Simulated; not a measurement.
All numbers below come from DFT PBE, scalar-relativistic, plane waves, PAW. All cells share a 420 eV cutoff and Γ-centred k meshes spaced at most about 0.3 Å⁻¹ (about 0.25 or finer for metals, 2π included). No spin polarisation.

Each guess is relaxed in cell and atoms at zero pressure, on a coarse mesh first where it starts far from rest and then on a converged one. The steps can't lower the symmetry of the start, but it can rise. Energies are static (0 K, no zero-point motion).

Two unrelaxed guesses for Na2TePtSe4:

A.

```xyz
8
Lattice="-3.2522 3.2522 4.3058 3.2522 -3.2522 4.3058 3.2522 3.2522 -4.3058" Properties=species:S:1:pos:R:3 pbc="T T T"
Na    3.2522    0.0000    2.1529
Na    0.0000    3.2522    2.1529
Te    0.0000    0.0000    0.0000
Pt    0.0000    0.0000    4.3058
Se   -1.9272    1.9272    5.5508
Se    1.9272   -1.9272    5.5508
Se    1.9271    1.9271    3.0608
Se    1.3251    1.3251   -1.2451
```

B.

```xyz
8
Lattice="4.8521 0.0000 0.0000 0.0000 4.8521 0.0000 0.0000 0.0000 9.0368" Properties=species:S:1:pos:R:3 pbc="T T T"
Na    2.4260    2.4260    5.8203
Na    2.4260    2.4260    3.2165
Te    0.0000    0.0000    4.5184
Pt    0.0000    0.0000    0.0000
Se    0.0000    2.4260    7.4939
Se    2.4260    0.0000    7.4939
Se    0.0000    2.4260    1.5429
Se    2.4260    0.0000    1.5429
```

Problem. Do they relax into the same structure? If not, which is lower?

Solution. No. A ends lower, by 176 meV/atom. A: I-42m at 22.8 Å³/atom → I-42m at 30.2 Å³/atom; B: P4/mmm at 26.6 Å³/atom → P4/mmm at 25.3 Å³/atom. The shortest distance is 2.44 Å (Pt–Se) in the end of A and 2.68 Å (Pt–Se) in the end of B. End of A. Conventional cell: a = 6.827 Å, c = 10.353 Å. Na has 4 Se at 2.92 Å; around Te lie 4 Se at 2.76 Å; around Pt lie 4 Se at 2.44 Å; around Se lie 1 Pt at 2.44 Å, 1 Te at 2.76 Å and 2 Na at 2.92 Å. End of B. Conventional cell: a = 4.116 Å, c = 11.952 Å. Na is surrounded by 4 Se at 3.27 Å, 4 Te at 3.38 Å, 1 Na at 3.42 Å and 4 Na at 4.12 Å; Te has 8 Na at 3.38 Å; around Pt lie 8 Se at 2.68 Å; Se has 2 Pt at 2.68 Å, 4 Se at 2.91 Å, 2 Na at 3.27 Å and 1 Se at 3.44 Å.

Ends held by symmetry can be saddle points. These runs have no spin–orbit coupling, which can matter for Pt and Te.
